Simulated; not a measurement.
# Trial structures of Sn2SeS3: starts and ends

These are results of DFT PBE, scalar-relativistic, plane waves, PAW, not measurements. All cells share a 420 eV cutoff and Γ-centred k meshes spaced at most about 0.3 Å⁻¹ (about 0.25 or finer for metals, 2π included). No spin polarisation in the final relaxations.

Each guess was relaxed in cell and atoms at zero pressure, within the symmetry of its start. These are static total energies at zero pressure. Coordination counts S or Se atoms around Sn (for each partner element, those within 1.25 times its shortest distance or 1.15 times the sum of covalent radii, where it is the nearest in units of that sum or under 1.3; a plus sign parts groups by distance over the sum of covalent radii).

| guess | made from | start group | V start (Å³/atom) | end group | V end (Å³/atom) | coordination at the end | gap on mesh (eV) | E over the lowest end (meV/atom) |
| --- | --- | --- | --- | --- | --- | --- | --- | --- |
| 1 | random cell | I4/mmm | 26.2 | I4/mmm | 27.0 | Sn 4 | 0 | 347 |
| 2 | Zr2Sb3Pd type | P-4m2 | 25.5 | P-4m2 | 22.2 | Sn 5+2 | 0 | 0 |
| 3 | random cell | P6/mmm | 30.6 | P6/mmm | 33.4 | Sn 1+1 | 0 | 696 |
| 4 | Eu2H3Cl type | P-3m1 | 21.8 | P-3m1 | 22.4 | Sn 6 | 0 | 142 |
| 5 | YbB2Rh3 type | P6/mmm | 25.6 | P6/mmm | 24.8 | Sn 6 | 0 | 313 |
| 6 | Y2Co3Si type | R-3m | 25.4 | ? | ? | ? | ? | ? |

Guess 6 as it starts:

```
Sn Se S
1.0
     3.10552    1.79297    4.55588
    -3.10552    1.79297    4.55588
     0.00000   -3.58594    4.55588
Sn Se S
2 1 3
Direct
  0.62678 0.62678 0.62678
  0.37322 0.37322 0.37322
  0.00000 0.00000 0.00000
  0.00000 0.50000 0.00000
  0.50000 0.00000 0.00000
  0.00000 0.00000 0.50000
```

Task: Predict the end of this guess and its energy over the lowest end.

Result: It ends in space group R-3m (No. 166), with a = 7.190 Å, c = 10.279 Å, 25.6 Å³/atom and no gap. It lies 172 meV/atom over the lowest end, above guess 4 and below guess 5. Counting S or Se atoms around Sn, this end has Sn 3+1+3 and the lowest (guess 2) has Sn 5+2.

```
Sn Se S
1.0
     3.59479    2.07546    3.42625
    -3.59479    2.07546    3.42625
     0.00000   -4.15091    3.42625
Sn Se S
2 1 3
Direct
  0.67263 0.67263 0.67263
  0.32737 0.32737 0.32737
  0.00000 0.00000 0.00000
  0.00000 0.50000 0.00000
  0.50000 0.00000 0.00000
  0.00000 0.00000 0.50000
```

Formation energies are uncorrected and refer to the elements' standard structures at the same level. The references include grey tin.

Task: Is the lowest end bound against the elements?

Result: Yes: its formation energy is −0.13 eV/atom. It lies below the elements, which doesn't yet make it stable against other compounds or structures.

No dispersion correction is applied, so the spacing and binding between layers, chains or molecules are poorly described (P-4m2), and this can change margins and order among such cells. A magnetic state wasn't ruled out in cells without spin, among them P6/mmm at 24.8 Å³/atom. The reference forms of S and Se are held partly by dispersion forces, which this level lacks. Cells relaxed within their symmetry can be saddle points. A lower structure may well exist outside this small set. Some types were kept out of the candidates beforehand, so the set may lack a known form.

Run times: 6 of the runs behind this (PBE cell relaxation; inputs of 6 atoms) needed 72 s to 5.8 min of wall time each (median 3.3 min), on one thread of Intel Xeon at 2.5 GHz (Skylake/Cascade Lake). Launch command: `dft run input.yaml --threads 1 --pin off --max-ram 2560MiB --backend cpu --events-out ev --progress --plain --runs-dir out`. The hosts were shared with other jobs. The program was a development build.
